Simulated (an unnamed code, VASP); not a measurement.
# Two plane-wave programs on Na3H

INCAR

```
SYSTEM = Na3H
ALGO     = Normal         ! electronic algorithm
EDIFF    = 1E-6           ! SCF threshold, eV
EDIFFG   = -0.04          ! ionic threshold
ENCUT    = 600            ! plane-wave cutoff, eV
GGA      = PE             ! functional
IBRION   = 2              ! ionic algorithm
ISIF     = 3              ! what is computed and relaxed
ISMEAR   = 0              ! smearing method
LASPH    = .TRUE.         ! aspherical terms in the spheres
LCHARG   = .FALSE.        ! write CHGCAR
LREAL    = .FALSE.        ! projectors in reciprocal space
LWAVE    = .FALSE.        ! write WAVECAR
NELM     = 100            ! most SCF steps
NSW      = 90             ! ionic steps
PREC     = Accurate       ! precision mode
SIGMA    = 0.1            ! smearing width, eV
```

KPOINTS

```
k-points
0
G
  4 4 4
  0 0 0
```

The input POSCAR:

```
Na3H
1.0
    4.0358426600      0.0000000000      0.0000000000
    0.0000000000      4.0358426600      0.0000000000
    0.0000000000      0.0000000000      3.9943597200
Na H
3 1
Direct
    0.0000000000      0.5000000000      0.5000000000
    0.5000000000      0.0000000000      0.5000000000
    0.5000000000      0.5000000000      0.0000000000
    0.0000000000      0.0000000000      0.0000000000
```

Input for the unnamed code:

```yaml
crystal:
  lattice:
    - [4.03584266, 0.0, 0.0]
    - [0.0, 4.03584266, 0.0]
    - [0.0, 0.0, 3.99435972]
  atoms:
    - { symbol: Na, position: [0.0, 0.5, 0.5] }
    - { symbol: Na, position: [0.5, 0.0, 0.5] }
    - { symbol: Na, position: [0.5, 0.5, 0.0] }
    - { symbol: H, position: [0.0, 0.0, 0.0] }
basis:
  ecutwfc: 420
kpoints:
  mp_grid: { grid: [4, 4, 4] }
hamiltonian:
  xc: pbe
scf:
  occupations: { method: gaussian, width: 0.1 }
  lower_state_search: "off"
output:
  forces: true
  stress: true
  eigenvalues: true
relax:
  adjacent_minimum: "off"
  f_tol: 0.04
  max_steps: 70
  cell: { stress_tol: 0.4 }
```

Change from the starting cell: species swapped into the Cu3Pd type (P4/mmm, No. 123).

Alike in both runs: task relaxation of cell and atoms; functional PBE; k mesh 4 × 4 × 4; occupations gaussian, width 0.1 eV; no spin polarisation.

|  | VASP | unnamed code |
| --- | --- | --- |
| version | VASP 6.6.1 | unnamed code |
| potentials or method | VASP PAW PBE potentials, release 64 (Na_pv, H) | scalar-relativistic, plane waves, PAW |
| plane-wave cutoff (eV) | 600 | 420 |
| valence electrons in the cell | 22 | 28 |

VASP gave:

| Property | Result |
| --- | --- |
| gap on the k mesh at the Fermi level, each at its own relaxed structure (eV) | none |
| relaxed volume (Å³/atom) | 25.75 |
| relaxed cell length with the largest relative difference (Å) | 4.703 |
| energy change over the relaxation (meV/atom) | -250 |

Problem. Estimate the unnamed code's values.

Solution. gap on the k mesh at the Fermi level, each at its own relaxed structure (eV): none; relaxed volume (Å³/atom): 26.49; relaxed cell length with the largest relative difference (Å): 4.776; energy change over the relaxation (meV/atom): -253.

A gap of «none» marks a metal or a gap that the smearing closes. The two sets of potentials don't hold the same shells in valence.

Caveats: the k mesh is coarse (spacing up to 0.39 Å⁻¹), so the values aren't converged; the volume moved by over 15 % (VASP).

How long it took:

- unnamed code: 11 s of wall time on 1 thread of an Arm Neoverse V2, started by `dft run input.yaml --threads 1 --pin off --max-ram 2048MiB --backend cpu --events-out ev --progress --plain --runs-dir out`.

Each run was timed once on a host shared with other jobs, which can slow it. The unnamed code's time covers its whole relaxation, of 8 steps. The unnamed code was a development build.
